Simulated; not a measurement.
This guess for TiMoSe3 is about to be relaxed.

```
Ti Mo Se
1.0
     4.65928    0.00000    0.00000
     0.00000    4.65928    0.00000
     0.00000    0.00000    4.66018
Ti Mo Se
1 1 3
Direct
  0.00000 0.00000 0.49788
  0.50000 0.50000 0.99642
  0.00000 0.50000 0.49889
  0.50000 0.00000 0.49889
  0.00000 0.00000 0.99794
```

Computed with DFT PBE, scalar-relativistic, plane waves, PAW. Cutoff 420 eV, Gaussian smearing, Γ-centred meshes. Cell and atoms relax first on a coarse mesh and then on a finer one. In between, the cell is made exact in the group found at 0.06 Å. In metals the finer mesh still leaves noise of several meV/atom or more. The steps can't lower the symmetry of their start. Collinear spin, starting moments Ti 1.0; Mo 1.0 μB.

A guess keeps its type if space group and coordination stay and the shape of the cell changes little (axis ratios within about 15 %, angles within 6°); the volume may change.

Task: Does this structure survive the relaxation?

Result: It doesn't keep its type. The symmetry stays P4mm (No. 99). The volume per atom grows by 42.8 %, from 20.2 to 28.9 Å³. The shortest distance goes from 2.33 Å (Ti–Se) to 2.24 Å (Ti–Se). The ratio c/a of the conventional cell changes by a factor of 1.19. Counting neighbours within 15 % of an atom's shortest distance, the start has Mo 12, Se 2, Ti 6 and the end Mo 4, Se 1/4, Ti 1. In detail, at the end Ti is surrounded by 1 Se at 2.24 Å and 4 Se at 2.59 Å; Mo is surrounded by 4 Se at 2.62 Å; Se on a site of symmetry 2mm has 2 Ti at 2.59 Å and 2 Mo at 2.62 Å; 1 more site not described.

```
Ti Mo Se
1.0
     4.94442    0.00000    0.00000
     0.00000    4.94442    0.00000
     0.00000    0.00000    5.90929
Ti Mo Se
1 1 3
Direct
  0.00000 0.00000 0.46647
  0.50000 0.50000 0.74174
  0.00000 0.50000 0.59716
  0.50000 0.00000 0.59716
  0.00000 0.00000 0.08750
```

The last run used collinear spin, an 8×8×6 mesh (in the run's order of axes) for its 5-atom cell and Gaussian smearing of 0.10 eV. No dispersion correction is applied, so the spacing and binding between layers, chains or molecules are poorly described. Another magnetic order may lie lower. A structure relaxed within its symmetry needn't be a true minimum.

In counts of neighbours, a slash parts the counts of unlike sites.

Wall-clock times with 5 atoms in the input, where recorded: PBE single point, 11 s; PBE cell relaxation (2 runs), 2.7 to 4.9 min each. They ran on one thread of AMD EPYC 9R45 (Zen 5). Launch command: `dft run input.yaml --threads 1 --pin off --max-ram 2560MiB --backend cpu --events-out ev --progress --plain --runs-dir out`. The times give a sense of scale, and aren't a controlled comparison. The hosts were shared, so the times are rough. The program was a development build.
